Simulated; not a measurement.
input.yaml (unnamed code)

```yaml
crystal:
  lattice:
    - [3.0770374713, 0.0, 0.0]
    - [-1.5385187356, 2.6647926185, 0.0]
    - [0.0, 0.0, 4.6958290262]
  atoms:
    - { symbol: As, position: [0.3333333333, 0.6666666667, 0.25] }
    - { symbol: As, position: [0.6666666667, 0.3333333333, 0.75] }
hamiltonian:
  xc: hse06
  pseudopotentials:
    kind: paw
    paw:
      As: "pseudopotentials/As.paw"
basis:
  ecutwfc: 420
  fft_grid_basis: typed
kpoints:
  mp_grid: { grid: [6, 6, 4], shift: [0, 0, 0] }
magnetization:
  spin_polarized: false
scf:
  occupations: { method: fermi_dirac, width: 0.1 }
```

Terminal output

```
Engine: dft, aarch64-unknown-linux-gnu
Pseudopotentials: kind: paw
Pseudopotential: As, paw, valence charge 15, recommended cutoff 420 eV (normal) 
Functional definition: HSE06
  parameter a = 0.25
  parameter omega = 0.11/bohr
  exchange = pbe_x - a*pbe_x_sr(omega) + a*exact_x_sr(omega)
  correlation = pbe_c
Crystal: 2 atoms, lattice volume = 38.504 Å³
Basis set: ecut = 420 eV, 747 PW (Γ)
Bands: 19, of which v1, the nominal top of the filled ones, is band 15 counted from 1 (14 counted from 0)
Symmetry: 24 space group operations
Space group: P63/mmc (ITA 194), of the structure as read, at distance tolerance 3.4e-5 Å
k-points: 21 of 144
Non-local potential: As, projectors of the file, l = 0: 2, l = 1: 2, l = 2: 3, l = 3: 1
PAW form: soft (Blöchl's): semilocal exchange-correlation on the pseudo side does not see the compensation charge
PAW frozen core: As, regenerated for the run's functional, and the local potential with it (the file was generated under x = pbe(κ = 0.804, μ = 0.2195149727645171), c = pbe(β = 0.06672455060314922))
PAW one-centre angular grid: As, 590 points (default); XC on 64 Gauss nodes
Initial density: superposition of atomic densities (neutral atoms: chi_scale 0, normalization atom), corrected by the library's trained network
Initial wavefunctions: pseudopotential atomic-orbital guess
Functional: x = pbe(κ = 0.804, μ = 0.2195149727645171), c = pbe(β = 0.06672455060314922), warm-up for x = pbe(κ = 0.804, μ = 0.2195149727645171) + 0.25 (exact − pbe) at short range (hse, ω = 0.20786987370883472 Å⁻¹), c = pbe(β = 0.06672455060314922); HSE06 as pw.x's `hse` composes it (authors' and Libxc's form: `xc: wpbeh`)
SCF iter   1: F=—  HF=-9711.272340 eV  |F-HF|=—  |Δ(HF+E_count)|=         —  Δρ=2.36e-3  dr2=1.08e-3  ethr=1.77e-3  ⟨swp⟩=6.6  Hψ=1485  notcnv=0
SCF iter   2: F=—  HF=-9711.272866 eV  |F-HF|=—  |Δ(HF+E_count)|=   5.26e-4  Δρ=1.48e-3  dr2=4.61e-4  ethr=3.61e-6  ⟨swp⟩=3.3  Hψ=866  notcnv=0
iter 3 solved again at ethr=2.32e-8 eV; its pass at ethr=1.54e-6 eV (dr2=6.97e-6 eV) is discarded
SCF iter   3: F=—  HF=-9711.273163 eV  |F-HF|=—  |Δ(HF+E_count)|=   2.97e-4  Δρ=1.68e-4  dr2=7.77e-6  ethr=2.32e-8  ⟨swp⟩=4.0  Hψ=1933  notcnv=0
SCF iter   4: F=—  HF=-9711.273142 eV  |F-HF|=—  |Δ(HF+E_count)|=   2.15e-5  Δρ=5.54e-5  dr2=5.31e-7  ethr=2.32e-8  ⟨swp⟩=4.0  Hψ=1251  notcnv=0
SCF iter   5: F=—  HF=-9711.273142 eV  |F-HF|=—  |Δ(HF+E_count)|=   4.74e-7  Δρ=3.95e-6  dr2=3.06e-9  ethr=1.77e-9  ⟨swp⟩=3.0  Hψ=887  notcnv=0
SCF iter   6: F=—  HF=-9711.273142 eV  |F-HF|=—  |Δ(HF+E_count)|=   2.81e-9  Δρ=1.11e-6  dr2=2.13e-10  ethr=1.02e-11  ⟨swp⟩=4.0  Hψ=1199  notcnv=0
SCF iter   7: F=-9711.273142 eV  HF=-9711.273142 eV  |F-HF|=5.46e-12  |Δ(HF+E_count)|=  6.58e-10  Δρ=1.36e-7  dr2=4.82e-12  ethr=1.00e-12  ⟨swp⟩=4.0  Hψ=1242  notcnv=0
SCF 1 converged in 7 iterations: F = -9711.273142 eV  dr2 = 4.82e-12
Initial density: handed on by an earlier stage of this run
Initial wavefunctions: those handed on with the density
Functional: x = pbe(κ = 0.804, μ = 0.2195149727645171) + 0.25 (exact − pbe) at short range (hse, ω = 0.20786987370883472 Å⁻¹), c = pbe(β = 0.06672455060314922); HSE06 as pw.x's `hse` composes it (authors' and Libxc's form: `xc: wpbeh`)
Exchange kernel: α = 0.2500, screened, ω = 0.2079 Å⁻¹, Wigner–Seitz truncation, v(0) = 1042.5439 eV·Å³, q-mesh 6×6×4, nearest image of the exchange supercell L = 18.46 Å, pair-density grid 15×15×20, without the augmentation charges, whose exchange is taken in its separable form by FFT convolution over the k-point mesh (sized by the pseudopotential files, 18×18×32 at the most), smooth part of the exact exchange by density-matrix convolution
Frozen-core exchange: fock
iter 1 solved again at ethr=1.70e-5 eV; its pass at ethr=1.00e-1 eV (dr2=5.09e-3 eV) is discarded
SCF iter   1: F=—  HF=-9713.188263 eV  |F-HF|=—  |Δ(HF+E_count)|=         —  Δρ=6.73e-3  dr2=7.06e-3  ethr=1.70e-5  ⟨swp⟩=4.0  Hψ=2235  notcnv=0
SCF iter   2: F=—  HF=-9713.175199 eV  |F-HF|=—  |Δ(HF+E_count)|=   1.31e-2  Δρ=2.77e-3  dr2=2.15e-3  ethr=1.70e-5  ⟨swp⟩=3.8  Hψ=1060  notcnv=0
SCF iter   3: F=—  HF=-9713.174653 eV  |F-HF|=—  |Δ(HF+E_count)|=   5.46e-4  Δρ=9.33e-4  dr2=5.68e-4  ethr=5.02e-6  ⟨swp⟩=2.0  Hψ=720  notcnv=0
SCF iter   4: F=—  HF=-9713.180019 eV  |F-HF|=—  |Δ(HF+E_count)|=   5.37e-3  Δρ=6.87e-4  dr2=1.02e-4  ethr=5.02e-7  ⟨swp⟩=4.0  Hψ=1335  notcnv=0
SCF iter   5: F=-9713.179934 eV  HF=-9713.179934 eV  |F-HF|=3.68e-8  |Δ(HF+E_count)|=   8.46e-5  Δρ=3.49e-5  dr2=5.36e-6  ethr=3.27e-7  ⟨swp⟩=3.0  Hψ=1021  notcnv=0
SCF 2 stopped early in 5 iterations: F = -9713.179934 eV  dr2 = 5.36e-6
hybrid outer 1: dexx = +6.105e-3 eV, tail = 7.59e-5 eV
Exchange kernel: α = 0.2500, screened, ω = 0.2079 Å⁻¹, Wigner–Seitz truncation, v(0) = 1042.5439 eV·Å³, q-mesh 6×6×4, nearest image of the exchange supercell L = 18.46 Å, pair-density grid 15×15×20, without the augmentation charges, whose exchange is taken in its separable form by FFT convolution over the k-point mesh (sized by the pseudopotential files, 18×18×32 at the most), smooth part of the exact exchange by density-matrix convolution
Frozen-core exchange: fock
SCF iter   1: F=—  HF=-9713.180290 eV  |F-HF|=—  |Δ(HF+E_count)|=         —  Δρ=1.01e-4  dr2=2.50e-6  ethr=1.26e-6  ⟨swp⟩=3.6  Hψ=886  notcnv=0
iter 2 solved again at ethr=1.31e-10 eV; its pass at ethr=6.58e-9 eV (dr2=3.93e-8 eV) is discarded
SCF iter   2: F=—  HF=-9713.180290 eV  |F-HF|=—  |Δ(HF+E_count)|=   9.34e-7  Δρ=1.88e-5  dr2=2.11e-7  ethr=1.31e-10  ⟨swp⟩=2.1  Hψ=1990  notcnv=0  defer=2
SCF iter   3: F=-9713.180292 eV  HF=-9713.180292 eV  |F-HF|=2.17e-8  |Δ(HF+E_count)|=   1.25e-6  Δρ=1.88e-5  dr2=6.61e-8  ethr=1.31e-10  ⟨swp⟩=4.0  Hψ=1341  notcnv=0
SCF 3 converged in 3 iterations: F = -9713.180292 eV  dr2 = 6.61e-8
hybrid outer 2: dexx = +1.619e-6 eV, tail = 2.30e-7 eV, Δε = 3.05e-3 eV (about 2.66e-4 eV left of the loop's levels)
hybrid SCF converged: 2 outer / 8 inner (+7 warm-up), last move |dexx| = 1.62e-6 eV, tail = 2.30e-7 eV
Stability not checked: this state was not tested for a lower state beside it, because the functional holds exact exchange (a hybrid, or Hartree-Fock), whose exchange loop this test does not read (fock_operator; see scf.lower_state_search)
Free energy (F): -9713.180292 eV
Frozen-core exchange: fock
Harris-Foulkes:  -9713.180292 eV  (|F-HF|=2.17e-8)
Internal energy: -9713.144832 eV  (E = F + TS)
E sigma→0 (E₀):  -9713.162562 eV
Entropy (-TS):   -0.035460 eV (-17.730 meV/atom)
Fermi energy:    12.239895 eV
--- Per-component energies (eV) ---
  E_band       = -503.365328
  E_kinetic    = 201.205875
  E_local      = -2924.257510  (includes V_loc(G=0)·N_el)
  E_nonlocal   = -1343.827023
  E_hartree    = 1669.041769
  E_xc         = -128.033832
  E_vxc        = -127.228970  (∫ρ·V_xc dr)
  E_exx        = -121.405680  (= α·E_x^exact, valence–valence)
  E_paw        = -3575.141940  (= ΣΔE_a)
  E_vpaw       = 595.466725  (= ΣTr[D̂ρ^β])
  E_aug_tail   = 0.000015  (compensation charges beyond the density's cutoff)
  E_ewald      = -3489.206018
  E_core_change = -1.520488  (= ΣΔE_core)
  E_smearing   = -0.035460  (= −TS)
  E_closure    = -0.000000  (closes the sum)
  Σ components = -9713.180292   (vs F -9713.180292, Δ=0.00e0)
--- Band table (eV; the first three rows and the last of 21) ---
  k-point 0: bands = ["-27.8587", "-27.8587", "-27.8562", "-27.8562", "-27.8503", "-27.8503", "-27.8496", "-27.8480", "-27.8201", "-27.8201", "-4.5623", "1.1507", "4.8548", "15.9131", "15.9131", "18.0748", "18.0748", "19.7377", "21.2918"]
  k-point 1: bands = ["-27.8622", "-27.8622", "-27.8584", "-27.8584", "-27.8492", "-27.8481", "-27.8421", "-27.8421", "-27.8227", "-27.8227", "-4.1161", "-0.6771", "7.5641", "16.2301", "16.2301", "17.0294", "17.8016", "17.8016", "21.7205"]
  k-point 2: bands = ["-27.8621", "-27.8621", "-27.8621", "-27.8621", "-27.8485", "-27.8485", "-27.8306", "-27.8306", "-27.8306", "-27.8306", "-2.7903", "-2.7903", "12.1811", "12.1811", "17.0243", "17.0243", "17.0243", "17.0243", "22.9726"]
  k-point 20: bands = ["-27.8584", "-27.8584", "-27.8452", "-27.8452", "-27.8447", "-27.8447", "-27.8426", "-27.8426", "-27.8180", "-27.8180", "1.8469", "1.8469", "6.5164", "6.5164", "8.1259", "8.1259", "16.8706", "16.8706", "22.9504"]
```

Launched by

```sh
dft run input.yaml --threads 4 --pin off --max-ram 8192MiB --backend cpu --events-out ev --progress --plain --runs-dir out
```

On 4 threads of Arm Neoverse V1 (shared host) this took about 4.6 s of wall time and 14 s of CPU time, with 0.92 GiB at the peak.
